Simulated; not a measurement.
# Relaxation of CdI2-type SnS2, step by step

Computed with an electronic-structure code (plane waves, PAW, 420 eV cutoff): PBE, scalar-relativistic, no spin polarisation, Γ-centred 12×12×6 mesh, 0.05 eV Gaussian smearing; PAW files: the program's generated set soft_2.

The compound is reported in the structure type of the start.

```yaml
crystal:
  lattice:
    - [3.5446336687, 0.0, 0.0]
    - [-1.7723168343, 3.0697428042, 0.0]
    - [0.0, 0.0, 5.7182297863]
  atoms:
    - { symbol: Sn, position: [0.0, 0.0, 0.0] }
    - { symbol: S, position: [0.3333333333, 0.6666666667, 0.252] }
    - { symbol: S, position: [0.6666666667, 0.3333333333, 0.748] }
basis:
  ecutwfc: 420
  ecutrho_ratio: 4
kpoints:
  mp_grid: { grid: [12, 12, 6] }
hamiltonian:
  xc: pbe
scf:
  occupations: { method: gaussian, width: 0.05 }
output:
  forces: true
  stress: true
  eigenvalues: true
relax:
  f_tol: 0.01
  max_steps: 60
  cell: { stress_tol: 0.04 }
```

Launched as:
```sh
dft run input.yaml --threads 2 --pin off --max-ram 2662MiB --backend cpu --events-out ev --progress --plain --runs-dir out
```

Positions (Å) and forces (eV/Å) at the first step:

```xyz
3
Lattice="3.545 0.000 0.000 -1.772 3.070 0.000 0.000 0.000 5.718" Properties=species:S:1:pos:R:3:forces:R:3 pbc="T T T"
Sn    0.000    0.000    0.000    0.000    0.000    0.000
S     0.000    2.046    1.441    0.000    0.000    0.970
S     1.772    1.023    4.277    0.000    0.000   -0.970
```

Question: Where does the relaxation end?

Answer: After 12 further evaluations the energy is 107.9 meV/atom lower and the largest force component 0.000 eV/Å; space group P-3m1.
```xyz
3
Lattice="3.703 0.000 0.000 -1.851 3.207 0.000 0.000 0.000 6.929" Properties=species:S:1:pos:R:3 pbc="T T T"
Sn    0.000    0.000    0.000
S     0.000    2.138    1.478
S     1.851    1.069    5.451
```

The course:

```tsv
step	E − E(end) (meV/atom)	largest force component (eV/Å)	P (GPa)	a (Å)	b (Å)	c (Å)	accepted
1	107.88	0.970	12.13	3.545	3.545	5.718	yes
2	13.89	0.124	0.14	3.717	3.717	5.930	yes
3	9.12	0.152	0.50	3.728	3.728	6.118	yes
4	5.43	0.084	0.39	3.712	3.712	6.292	yes
5	3.91	0.010	0.18	3.702	3.702	6.487	yes
6	3.85	0.006	0.07	3.703	3.703	6.547	yes
7	3.86	0.003	-0.02	3.705	3.705	6.559	yes
8	0.95	0.009	0.05	3.705	3.705	6.559	yes
9	0.49	0.020	0.12	3.703	3.703	6.704	yes
10	0.35	0.005	0.06	3.702	3.702	6.848	yes
11	0.36	0.000	0.01	3.703	3.703	6.881	yes
12	0.39	0.001	0.00	3.703	3.703	6.929	yes
13	0.00	0.000	0.00	3.703	3.703	6.929	yes
```

Late in the path the plane-wave basis is renewed for the changed cell, which shifts energy and pressure at the same geometry (Pulay error), so rows before the renewal hold an offset.

Step 7 in full:

```xyz
3
Lattice="3.705 0.000 0.000 -1.852 3.209 0.000 0.000 0.000 6.559" Properties=species:S:1:pos:R:3:forces:R:3 pbc="T T T"
Sn    0.000    0.000    0.000    0.000    0.000    0.000
S     0.000    2.139    1.477    0.000    0.000   -0.003
S     1.852    1.070    5.082    0.000    0.000    0.003
```

It ran for 46 s on 2 threads of Arm Neoverse V2, with other jobs on the host, peak memory 0.42 GiB.

The structure is built of weakly bound layers, and this functional has no dispersion term, so their spacing and all that hangs on it (volume, the soft elastic constants, low modes, dielectric constants) are poorly given.
